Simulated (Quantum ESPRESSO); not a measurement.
# Pd(100) under a row of overlayers, part 4 of 12

Aim: how a monolayer of each of several elements shifts the work function of Pd(100).

Quantum ESPRESSO 7.5; plane-wave DFT, PBE, GBRV ultrasoft pseudopotentials.

So far. Step 5 (Projections on atomic orbitals, clean face): The atomic orbitals miss 0.0 % of the occupied states; for empty states the projections can miss much more. Step 6 (Relaxation with pw.x, Li overlayer): The relaxation lowers the energy by 15 meV an atom. On the free atoms the largest force ends at 0.022 eV/Å.

## (7) Self-consistent run, Li overlayer, with startingpot = atomic

Li.esm.try.in reads:

```
&control
  prefix = 'Li.esm'
  outdir = './out'
  pseudo_dir = './pseudo'
  calculation = 'scf'
  tprnfor = .true.
/
&system
  ibrav = 0
  nat = 6
  ntyp = 2
  ecutwfc = 40
  ecutrho = 200
  occupations = 'smearing'
  smearing = 'mv'
  degauss = 0.02
  assume_isolated = 'esm'
  esm_bc = 'bc1'
/
&electrons
  conv_thr = 1e-07
  mixing_beta = 0.4
  electron_maxstep = 120
  mixing_mode = 'local-TF'
/
ATOMIC_SPECIES
  Pd  106.4200  pd_pbe_v1.4.uspp.F.UPF
  Li  6.9400  li_pbe_v1.4.uspp.F.UPF
CELL_PARAMETERS angstrom
  2.75064537881567 0.00000000000000 0.00000000000000
  0.00000000000000 2.75064537881567 0.00000000000000
  0.00000000000000 0.00000000000000 26.78000000000000
ATOMIC_POSITIONS crystal
  Pd  0.000000000000 0.000000000000 -0.179526348200
  Pd  0.500000000000 0.500000000000 -0.106897520800
  Pd  0.000000000000 0.000000000000 -0.034268693300
  Pd  0.500000000000 0.500000000000 0.041486289400
  Pd  0.000000000000 0.000000000000 0.118101167400
  Li  0.500000000000 0.500000000000 0.179526348200
K_POINTS automatic
  10 10 1 0 0 0
```

Run with:

```
OMP_NUM_THREADS=1 mpirun -n 4 pw.x -nk 4 -in Li.esm.try.in > Li.esm.try.out
```

The log of the run:

```text
[banner, memory and clock lines left out]
Program PWSCF v.7.5 starts

          URL

     Message from routine setup:
     using ibrav=0 with symmetry is DISCOURAGED, use correct ibrav instead

     G-vector sticks info

     bravais-lattice index     =            0
     lattice parameter (alat)  =       5.1980  a.u.
     unit-cell volume          =    1367.3396 (a.u.)^3
     number of atoms/cell      =            6
     number of atomic types    =            2
     number of electrons       =        83.00
     number of Kohn-Sham states=           50
     kinetic-energy cutoff     =      40.0000  Ry
     charge density cutoff     =     200.0000  Ry
     scf convergence threshold =      1.0E-07
     mixing beta               =       0.4000
     number of iterations used =            8  local-TF  mixing
     Exchange-correlation=  SLA  PW   PBX  PBC
                           (   1   4   3   4   0   0   0)

     Effective Screening Medium Method
     Boundary Conditions: Vacuum-Slab-Vacuum
     total charge in unit cell        =   0.0000
     grid points for fit at edges     =        4

     celldm(1)=   5.197966  celldm(2)=   0.000000  celldm(3)=   0.000000
     celldm(4)=   0.000000  celldm(5)=   0.000000  celldm(6)=   0.000000

     crystal axes: (cart. coord. in units of alat)
               a(1) = (   1.000000   0.000000   0.000000 )
               a(2) = (   0.000000   1.000000   0.000000 )
               a(3) = (   0.000000   0.000000   9.735897 )

     reciprocal axes: (cart. coord. in units 2 pi/alat)
               b(1) = (  1.000000  0.000000  0.000000 )
               b(2) = (  0.000000  1.000000  0.000000 )
               b(3) = (  0.000000  0.000000  0.102713 )

     PseudoPot. # 1 for Pd read from file:
     ./pseudo/pd_pbe_v1.4.uspp.F.UPF
     Pseudo is Ultrasoft + core correction, Zval = 16.0
     Generated by new atomic code, or converted to UPF format
     Using radial grid of  887 points,  6 beta functions with:
                l(1) =   0
                l(2) =   0
                l(3) =   1
                l(4) =   1
                l(5) =   2
                l(6) =   2
     Q(r) pseudized with  8 coefficients,  rinner =    1.130   1.130   1.130
                                                       1.130   1.130

     PseudoPot. # 2 for Li read from file:
     ./pseudo/li_pbe_v1.4.uspp.F.UPF
     Pseudo is Ultrasoft, Zval =  3.0
     Generated by new atomic code, or converted to UPF format
     Using radial grid of  751 points,  5 beta functions with:
                l(1) =   0
                l(2) =   0
                l(3) =   0
                l(4) =   1
                l(5) =   1
     Q(r) pseudized with 10 coefficients,  rinner =    1.150   1.150   1.150

     atomic species   valence    mass     pseudopotential
     Pd               16.00   106.42000     Pd( 1.00)
[...]
negative rho (up, down):  1.315E+00 0.000E+00

     total energy              =   -1665.00031750 Ry
     estimated scf accuracy    <   24332.41381717 Ry

     iteration #  3     ecut=    40.00 Ry     beta= 0.40
     Davidson diagonalization with overlap
     ethr =  1.00E-02,  avg # of iterations =  1.9

     negative rho (up, down):  7.032E+00 0.000E+00

     total energy              =     314.44854477 Ry
     estimated scf accuracy    <   22042.18034576 Ry

     iteration #  4     ecut=    40.00 Ry     beta= 0.40
     Davidson diagonalization with overlap
     c_bands:  3 eigenvalues not converged
     c_bands:  5 eigenvalues not converged
     c_bands:  3 eigenvalues not converged
     c_bands:  2 eigenvalues not converged
     c_bands:  3 eigenvalues not converged
     ethr =  1.00E-02,  avg # of iterations = 41.2

     negative rho (up, down):  4.590E+00 0.000E+00

     total energy              =   -3585.45723919 Ry
     estimated scf accuracy    <   28265.30986528 Ry

     iteration #  5     ecut=    40.00 Ry     beta= 0.40
     Davidson diagonalization with overlap
     ethr =  1.00E-02,  avg # of iterations =  5.9

     negative rho (up, down):  3.853E+00 0.000E+00

     total energy              =   -2939.12965215 Ry
     estimated scf accuracy    <   28155.42540672 Ry

     iteration #  6     ecut=    40.00 Ry     beta= 0.40
     Davidson diagonalization with overlap
     ethr =  1.00E-02,  avg # of iterations =  1.2

     negative rho (up, down):  5.453E+01 0.000E+00

     total energy              =  -14913.14098441 Ry
     estimated scf accuracy    <   27630.81396366 Ry

     iteration #  7     ecut=    40.00 Ry     beta= 0.40
     Davidson diagonalization with overlap
     c_bands:  4 eigenvalues not converged
     c_bands:  2 eigenvalues not converged
     c_bands:  5 eigenvalues not converged
     ethr =  1.00E-02,  avg # of iterations = 19.4

     negative rho (up, down):  5.903E+01 0.000E+00

     total energy              =  -13858.22068642 Ry
     estimated scf accuracy    <   37863.51973670 Ry

     iteration #  8     ecut=    40.00 Ry     beta= 0.40
     Davidson diagonalization with overlap
     c_bands:  1 eigenvalues not converged
     ethr =  1.00E-02,  avg # of iterations =  6.3

     negative rho (up, down):  5.105E+01 0.000E+00

     total energy              =  -24557.41788846 Ry
     estimated scf accuracy    <   37181.09234100 Ry

     iteration #  9     ecut=    40.00 Ry     beta= 0.40
     Davidson diagonalization with overlap
     c_bands:  1 eigenvalues not converged
     ethr =  1.00E-02,  avg # of iterations = 22.1

     negative rho (up, down):  5.047E+01 0.000E+00

     total energy              =  -23464.85601492 Ry
     estimated scf accuracy    <   43616.49366817 Ry

     iteration # 10     ecut=    40.00 Ry     beta= 0.40
     Davidson diagonalization with overlap
     ethr =  1.00E-02,  avg # of iterations =  3.4

     negative rho (up, down):  1.785E+02 0.000E+00

     total energy              =   49717.34342153 Ry
     estimated scf accuracy    <   43120.89106568 Ry

     iteration # 11     ecut=    40.00 Ry     beta= 0.40
     Davidson diagonalization with overlap
[MPI's abort notice left out]

 %%%%%%%%%%%%%%%%%%%%%%%%%%%%%%%%%%%%%%%%%%%%%%%%%%%%%%%%%%%%%%%%%%%%%%%%%%%%%%
     Error in routine c_bands (1):
     too many bands are not converged
 %%%%%%%%%%%%%%%%%%%%%%%%%%%%%%%%%%%%%%%%%%%%%%%%%%%%%%%%%%%%%%%%%%%%%%%%%%%%%%

     stopping ...
[the rest left out]
```

It took 3.3 min on 4 MPI ranks of Arm Neoverse V1, shared host; peak memory 0.59 GiB.

This try failed: “c_bands (1): too many bands are not converged”.

The message: “c_bands (1): too many bands are not converged”. The message is a late symptom: the SCF loop had diverged, with an estimated accuracy of 4.31e+04 Ry in its last cycle.

## (8) Ground state, Li overlayer

A plain periodic run, loosely converged, makes a sound starting density. Its levels are not used.

Li.esm.pre.in, as its differences from the input of step 7:

```diff
@@ -1,3 +1,3 @@
 &control
-  prefix = 'Li.esm'
+  prefix = 'Li.esm.pre'
   outdir = './out'
@@ -16,7 +16,5 @@
   degauss = 0.02
-  assume_isolated = 'esm'
-  esm_bc = 'bc1'
 /
 &electrons
-  conv_thr = 1e-07
+  conv_thr = 1e-05
   mixing_beta = 0.4
```

Run with:

```
OMP_NUM_THREADS=1 mpirun -n 4 pw.x -nk 4 -in Li.esm.pre.in > Li.esm.pre.out
```

The log of the run:

```text
[banner, memory and clock lines left out]
Program PWSCF v.7.5 starts
[citation notice left out]

[...]
Message from routine setup:
[...]
bravais-lattice index     =            0
     lattice parameter (alat)  =       5.1980  a.u.
     unit-cell volume          =    1367.3396 (a.u.)^3
     number of atoms/cell      =            6
     number of atomic types    =            2
     number of electrons       =        83.00
     number of Kohn-Sham states=           50
     kinetic-energy cutoff     =      40.0000  Ry
     charge density cutoff     =     200.0000  Ry
     scf convergence threshold =      1.0E-05
     mixing beta               =       0.4000
     number of iterations used =            8  local-TF  mixing
     Exchange-correlation=  SLA  PW   PBX  PBC
                           (   1   4   3   4   0   0   0)

[...]
PseudoPot. # 1 for Pd read from file:
     ./pseudo/pd_pbe_v1.4.uspp.F.UPF
     Pseudo is Ultrasoft + core correction, Zval = 16.0
     Generated by new atomic code, or converted to UPF format
     Using radial grid of  887 points,  6 beta functions with:
                l(1) =   0
                l(2) =   0
                l(3) =   1
                l(4) =   1
                l(5) =   2
                l(6) =   2
     Q(r) pseudized with  8 coefficients,  rinner =    1.130   1.130   1.130
                                                       1.130   1.130

     PseudoPot. # 2 for Li read from file:
     ./pseudo/li_pbe_v1.4.uspp.F.UPF
     Pseudo is Ultrasoft, Zval =  3.0
     Generated by new atomic code, or converted to UPF format
     Using radial grid of  751 points,  5 beta functions with:
                l(1) =   0
                l(2) =   0
                l(3) =   0
                l(4) =   1
                l(5) =   1
     Q(r) pseudized with 10 coefficients,  rinner =    1.150   1.150   1.150

     atomic species   valence    mass     pseudopotential
     Pd               16.00   106.42000     Pd( 1.00)
     Li                3.00     6.94000     Li( 1.00)

      8 Sym. Ops. (no inversion) found

[...]
number of k points=    21  Marzari-Vanderbilt smearing, width (Ry)=  0.0200
[...]
Dense  grid:    65367 G-vectors     FFT dimensions: (  24,  24, 240)

     Smooth grid:    46871 G-vectors     FFT dimensions: (  24,  24, 216)

     Initial potential from superposition of free atoms

     starting charge      80.0492, renormalised to      83.0000

     negative rho (up, down):  3.916E-01 0.000E+00
     Starting wfcs are   65 randomized atomic wfcs

     per-process dynamical memory:    82.6 Mb

     Self-consistent Calculation

     iteration #  1     ecut=    40.00 Ry     beta= 0.40
     Davidson diagonalization with overlap
     ethr =  1.00E-02,  avg # of iterations = 10.3

     negative rho (up, down):  7.224E-01 0.000E+00

     total energy              =    -970.51797340 Ry
     estimated scf accuracy    <    2864.70894036 Ry

     iteration #  2     ecut=    40.00 Ry     beta= 0.40
[...]
negative rho (up, down):  7.599E-01 0.000E+00

[...]
total energy              =   -1008.31763592 Ry
     estimated scf accuracy    <      67.54634233 Ry

     iteration #  3     ecut=    40.00 Ry     beta= 0.40
[...]
negative rho (up, down):  7.241E-01 0.000E+00

[...]
total energy              =   -1008.54951607 Ry
     estimated scf accuracy    <       9.92452257 Ry

     iteration #  4     ecut=    40.00 Ry     beta= 0.40
[...]
negative rho (up, down):  6.586E-01 0.000E+00

[...]
total energy              =   -1008.50384296 Ry
     estimated scf accuracy    <       4.01367974 Ry

     iteration #  5     ecut=    40.00 Ry     beta= 0.40
[...]
negative rho (up, down):  5.804E-01 0.000E+00

[...]
total energy              =   -1008.52306396 Ry
     estimated scf accuracy    <       1.13686820 Ry

     iteration #  6     ecut=    40.00 Ry     beta= 0.40
[...]
negative rho (up, down):  5.436E-01 0.000E+00

[...]
total energy              =   -1008.49730974 Ry
     estimated scf accuracy    <       2.95666265 Ry

[...]
iteration # 23     ecut=    40.00 Ry     beta= 0.40
[...]
negative rho (up, down):  3.964E-01 0.000E+00

[...]
total energy              =   -1007.95853007 Ry
     estimated scf accuracy    <       0.00019286 Ry

     iteration # 24     ecut=    40.00 Ry     beta= 0.40
[...]
negative rho (up, down):  3.955E-01 0.000E+00

[...]
total energy              =   -1007.95853656 Ry
     estimated scf accuracy    <       0.00003541 Ry

     iteration # 25     ecut=    40.00 Ry     beta= 0.40
[...]
negative rho (up, down):  3.940E-01 0.000E+00

[...]
total energy              =   -1007.95851949 Ry
     estimated scf accuracy    <       0.00001145 Ry

     iteration # 26     ecut=    40.00 Ry     beta= 0.40
[...]
negative rho (up, down):  3.931E-01 0.000E+00

[...]
End of self-consistent calculation

          k = 0.0000 0.0000 0.0000 (  5909 PWs)   bands (ev):

   -45.2593 -45.0743 -45.0527 -45.0527 -44.9741 -44.9741 -44.9641 -44.8643
   -44.8643 -44.8164 -44.8115 -44.8115 -44.5981 -44.5981 -44.5005 -41.0450
    -1.9331  -1.0289  -0.3497  -0.1019  -0.0873   0.2165   0.3476   0.8345
     1.3604   1.7434   2.1318   2.2160   2.2160   2.7941   2.7941   3.0017
     3.3113   3.4813   3.4813   3.5953   3.7035   4.0119   4.2571   4.2655
     4.2655   4.5374   4.7064   4.7815   4.8317   4.8317   6.1447   7.2225
     7.9048   8.8184

          k = 0.0000 0.1000 0.0000 (  5867 PWs)   bands (ev):

   -45.2546 -45.1012 -45.0488 -45.0458 -45.0009 -44.9736 -44.9600 -44.8864
   -44.8617 -44.8322 -44.8125 -44.8113 -44.6183 -44.5967 -44.4987 -41.0431
    -1.7017  -0.8266  -0.2066   0.0466   0.0756   0.3484   0.5047   0.9547
     1.4405   1.8371   2.0757   2.1391   2.2618   2.6905   2.7715   2.8136
     3.2249   3.3224   3.3779   3.6663   3.6705   3.9287   4.0066   4.1106
     4.3791   4.3793   4.4453   4.6320   4.8632   5.3255   6.6226   7.7841
     8.2354   9.0242

[...]
the Fermi energy is     4.7385 ev

!    total energy              =   -1007.95850058 Ry
     estimated scf accuracy    <       0.00000756 Ry
     smearing contrib. (-TS)   =       0.00255282 Ry
     internal energy E=F+TS    =   -1007.96105340 Ry

     The total energy is F=E-TS. E is the sum of the following terms:
     one-electron contribution =  -10457.92855228 Ry
     hartree contribution      =    5256.93297296 Ry
     xc contribution           =    -160.19082564 Ry
     ewald contribution        =    4353.22535156 Ry

     convergence has been achieved in  26 iterations

     negative rho (up, down):  3.931E-01 0.000E+00

     Forces acting on atoms (cartesian axes, Ry/au):

     atom    1 type  1   force =     0.00000000    0.00000000   -0.00924020
     atom    2 type  1   force =     0.00000000    0.00000000   -0.00336990
     atom    3 type  1   force =     0.00000000    0.00000000    0.01176200
     atom    4 type  1   force =     0.00000000    0.00000000   -0.00017004
     atom    5 type  1   force =     0.00000000    0.00000000    0.00127695
     atom    6 type  2   force =     0.00000000    0.00000000   -0.00025881

     Total force =     0.015389     Total SCF correction =     0.018900
     SCF correction compared to forces is large: reduce conv_thr to get better values

[...]
```

Run time: 1.8 min. Hardware: 4 MPI ranks; peak memory 0.65 GiB; 7.4 min of CPU time.

Numbers from this step:

```
free energy  : -13713.9740 eV
Fermi energy : 4.739 eV
```

(Continued in part 5 of 12.)

[Logs are printed without paths, hosts, clocks, repeated set-up lines and the standing remarks that a program may print on its own settings, such as how far it seeks lower states.]

[Hosts, paths, dates, database ids (printed as entryN), source tags and the programs' standing remarks are cut or masked in the printed files.]

[Maps of the electrostatic potential energy from the unnamed code leave out the sawtooth potential of an applied field or a dipole correction, so their vacuum need not be flat; planar profiles and work functions include it.]
